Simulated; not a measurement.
Two free-standing sheets computed with an electronic-structure code: KF (honeycomb monolayer, relaxed with r2SCAN, a = 4.281 Å); MgI₂ (1T monolayer, relaxed with r2SCAN, a = 4.189 Å). These are one-electron levels of isolated sheets against the vacuum level; interface dipoles and quasiparticle corrections are left out. Computed values alone, no measurements; non-magnetic cells, some hypothetical.

```
 level  KF valence top (eV)  KF conduction bottom (eV)  MgI2 valence top (eV)  MgI2 conduction bottom (eV)
   PBE                -5.95                      -1.11                  -6.45                        -2.78
r2SCAN                -6.28                      -0.61                  -6.79                        -2.49
 HSE06                -7.36                      -0.83                  -7.12                        -2.49
  PBE0                -7.78                      -0.55                  -7.48                        -2.14
```

Problem. Work out the band offsets of the pair with HSE06.

Solution. Valence offset: -7.12 − (-7.36) = 0.24 eV, with MgI₂ on top. Conduction offset: |-0.83 − (-2.49)| = 1.66 eV, with MgI₂ lower.

Problem. Which type of alignment is that, and where do carriers collect?

Solution. Type I: both edges of MgI₂ lie inside the gap of KF, so electrons and holes collect in MgI₂. The levels disagree: PBE type II, r2SCAN type II, HSE06 type I, PBE0 type I.

Problem. What is the lattice mismatch?

Solution. (4.189 − 4.281)/4.281 = -2.1 %, so a stack forms a moiré pattern or strains both layers.

Problem. Do the edges of MgI₂ straddle the water redox levels at pH 0, −4.44 and −5.67 eV?

Solution. The conduction bottom, -2.49 eV, lies 1.95 eV above H⁺/H₂, and the valence top, -7.12 eV, 1.45 eV below O₂/H₂O: yes, before overpotentials and solvation.

No spin-orbit coupling is included; it can move band edges with weight on the heavy atoms by tenths of an eV.

The meshes of the hybrids are coarse, so their gaps aren't converged to the digits shown.

Run times: 12 timed runs behind this (inputs of 2 to 3 atoms) took 9.1 to 42 s of wall time each (median 18 s), on 2 threads of AMD EPYC 7R13 (Zen 3), plus one NVIDIA H100 GPU for 8 of the runs. Among them: PBE band structure (2 runs), 9.1 to 10 s each on 2 threads; r2SCAN single point (2 runs), 13 to 19 s each on 2 threads; PBE relaxation (2 runs), 16 to 19 s each on one NVIDIA H100 GPU, with 2 threads; HSE06 single point (2 runs), 27 to 42 s each on one NVIDIA H100 GPU, with 2 threads. The times give a sense of scale, and aren't a controlled comparison. The hosts were shared, and the program was a development build.
